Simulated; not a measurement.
A relaxed cell of ZrP2O2 is given with its symmetry left out. The cell was found from a structure generator's guess, not taken from experiment.

Method: DFT PBE+D3(BJ), scalar-relativistic, plane waves, PAW. Cutoff 420 eV, Γ-centred mesh, Gaussian smearing, no spin polarisation.

This is a two-dimensional sheet: the third axis spans vacuum and isn't periodic.

```
Zr P O
1.0
     3.26229    0.00000    0.00000
    -1.63115    2.82523    0.00000
     0.00000    0.00000   35.69178
Zr P O
1 2 2
Direct
  0.00000 0.00000 0.22204
  0.66667 0.33333 0.36755
  0.33333 0.66667 0.33275
  0.66667 0.33333 0.24906
  0.33333 0.66667 0.19486
```

Energies over the elements count from the elements' standard structures at the same level (O₂ as a molecule), with no fitted energy shifts. The references include black phosphorus.

Question: What layer group does it have?

Answer: p3m1 (No. 69). In-plane cell: a = 3.262 Å, b = 3.262 Å, γ = 120.0°, thickness 6.16 Å between the outermost nuclei. Zr at height 0.97 Å has 6 O at 2.12 Å; P at height 6.16 Å has 3 P at 2.26 Å; P at height 4.92 Å has 3 P at 2.26 Å; O at height 1.93 Å has 3 Zr at 2.12 Å.

Question: What is its formation energy per atom?

Answer: −1.853 eV/atom. It lies below the elements, which doesn't yet make it stable against other compounds or structures.

Question: Is it a metal?

Answer: No, the gap on the 12×12×1 mesh is 1.92 eV.

The last run used a 12×12×1 mesh for its 5-atom cell and Gaussian smearing of 0.02 eV. Kohn–Sham gaps at this level usually fall short of measured ones. A structure relaxed within its symmetry needn't be a true minimum.

Wall times with 5 atoms in the input, where recorded: PBE+D3(BJ) single point, 5.3 s; PBE+D3(BJ) cell relaxation (2 runs), 51 s to 2.1 min each. They ran on one thread of Arm Neoverse V2. Launch command: `dft run input.yaml --threads 1 --pin off --max-ram 2560MiB --backend cpu --events-out ev --progress --plain --runs-dir out`. Each time covers all that its run computed. The hosts were shared with other jobs. The program was a development build.
